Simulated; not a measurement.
# Ir2Ru: stable or not

It was reached by relaxing an invented guess, and it needn't be the stable form of this composition.

All numbers below come from DFT PBE, scalar-relativistic, plane waves, PAW. Cutoff 420 eV, Γ-centred 18×18×8 mesh (3-atom cell), Gaussian smearing of 0.10 eV, no spin polarisation.

```cif
data_structure
_symmetry_space_group_name_H-M 'P-3m1'
_symmetry_Int_Tables_number 164
_cell_length_a 2.7205
_cell_length_b 2.7205
_cell_length_c 6.6744
_cell_angle_alpha 90.000
_cell_angle_beta 90.000
_cell_angle_gamma 120.000
_cell_volume 42.78
loop_
_atom_site_label
_atom_site_type_symbol
_atom_site_symmetry_multiplicity
_atom_site_Wyckoff_symbol
_atom_site_fract_x
_atom_site_fract_y
_atom_site_fract_z
_atom_site_occupancy
Ru1 Ru 1 a 0.00000 0.00000 0.00000 1
Ir1 Ir 2 d 0.33333 0.66667 0.67198 1
```

The zero of energy is the elements' standard structures at the same level; no fitted shifts are applied.

Task: These tests were run: energy against the elements; random kick, then relaxation without symmetry; phonons at Γ. What do they show?

Result:

```csv
test,result
energy against the elements,−0.02 eV/atom
"random kick, then relaxation without symmetry",returns
phonons at Γ,lowest optical mode 89 cm⁻¹
```

It fails none of these tests outright. Other phases of the system weren't compared here, so this isn't yet thermodynamic stability. Phonons away from Γ weren't computed. Undecided within the accuracy: energy against the elements.

For metals, differences of a few meV/atom aren't resolved. Spin–orbit coupling, which can matter for Ir, is left out. The kick test ran on a coarse mesh. The run for the phonons used an 18×18×8 k mesh and Fermi–Dirac smearing of 0.15 eV.

Wall times, where recorded: PBE single point (2 runs, 3 atoms), 0.82 to 3.1 s each; PBE cell relaxation (2 runs, 3 atoms), 5.2 to 37 s each; PBE phonon run, 5.9 min. They ran on one thread of Intel Xeon 6975P-C (Granite Rapids). Launch command: `dft run input.yaml --threads 1 --pin off --max-ram 2560MiB --backend cpu --events-out ev --progress --plain --runs-dir out`. Each time covers all that its run computed. The hosts were shared with other jobs. The program was a development build.
